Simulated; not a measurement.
**Relaxing YbSe in the wurtzite type**

First guess:

```xyz
4
Lattice="4.5559 0.0000 0.0000 -2.2779 3.9455 0.0000 0.0000 0.0000 7.4260" Properties=species:S:1:pos:R:3 pbc="T T T"
Yb    0.0000    2.6303    0.0000
Yb    2.2779    1.3152    3.7130
Se    0.0000    2.6303    2.7922
Se    2.2779    1.3152    6.5052
```

Computed with DFT, PBE, PAW with the program's default frozen-core files, scalar-relativistic.

Cell and atoms relax within the symmetry of the start on a 8×8×5 k mesh with 0.05 eV Fermi–Dirac smearing.

The start is built from a prototype, known or not as a phase of this compound; the cutoff is 420 eV.

Where the f shell is localised, expect the real compound to differ from this run without U.

Spin–orbit coupling is left out, though it moves levels of the heavy atoms by tenths of an eV or more.

What is the pressure of the first guess?

1.88 GPa.

What does it relax to?

a = 4.976 Å, b = 4.976 Å, c = 5.840 Å, α = 90.00°, β = 90.00°, γ = 120.00° (conventional cell), 31.32 Å³ per atom:
Space group P6_3/mmc (No. 194). a = 4.976 Å, b = 4.976 Å, c = 5.840 Å, α = 90.00°, β = 90.00°, γ = 120.00°
```csv
atom,site,symmetry,x,y,z
Yb,2d,-6m2,0.3333,0.6667,0.7500
Se,2c,-6m2,0.3333,0.6667,0.2500
```
It has left the symmetry of the starting type.

How much energy does the relaxation release?

147 meV/atom.

Cost: the run behind this (4 atoms in its input) took 5 min of wall time on one thread (processor not recorded). The program was a development build.
